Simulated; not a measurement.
## Two states of TiMnF$_{6}$

```
CELL_PARAMETERS angstrom
5.02911 0.00227 -0.11525
-2.39584 4.26879 0.09240
2.40177 1.49011 4.57486
ATOMIC_POSITIONS crystal
F 0.86747 0.70305 0.71464
F 0.17676 0.29806 0.25177
Ti 0.02881 0.49094 0.50483
F 0.52099 0.14637 0.75143
F 0.46775 0.84905 0.26585
F 0.12962 0.41088 0.73718
F 0.86925 0.60439 0.27364
Mn 0.99799 0.00664 0.00975
```

Level: PBE, with U_eff = 2.92 eV on Mn d, U_eff = 5.77 eV on Ti d (all-electron-ortho-atomic projectors); 420 eV; 5×5×4 (shifted by 0, 0, 0.5 steps) mesh; gaussian occupations (width 0.1148 eV); the program, fixed geometry.

State A: Mn8 down (collinear spin). State B: no moments (no spin polarisation).

Q: Which state is lower, and how do they differ?

A: State A is lower by 533.6 meV an atom at zero smearing; in free energy at this smearing B lies +529.6 meV an atom from A.

| state | free energy (meV/atom) | largest moment in a small sphere (μB) | net moment (μB/cell) | gap on mesh (eV) | pressure (GPa) | largest force (eV/Å) |
| --- | --- | --- | --- | --- | --- | --- |
| A | 0.0 | 4.12 | 5.00 | 3.45 | 21.5 | 7.45 |
| B | 529.6 | 0.00 | 0.00 | metal | 14.7 | 8.18 |

Origin: a cell with some sites substituted, so it need not be a known compound. Caveats: an odd or shifted mesh can miss the band edges, so this level's true gap may be smaller; atoms or cell far from equilibrium; odd electron count without spin polarisation, so a magnetic state may lie lower; the Fermi level lies in a narrow band between gaps, which spin or distortion may split; the k mesh is coarse if the cell is a metal.

Run times: of two timed runs behind this (inputs of 8 atoms), the shorter needed 52 s of wall time and the longer 69 s, on one thread (processor not recorded). The program was a development build.
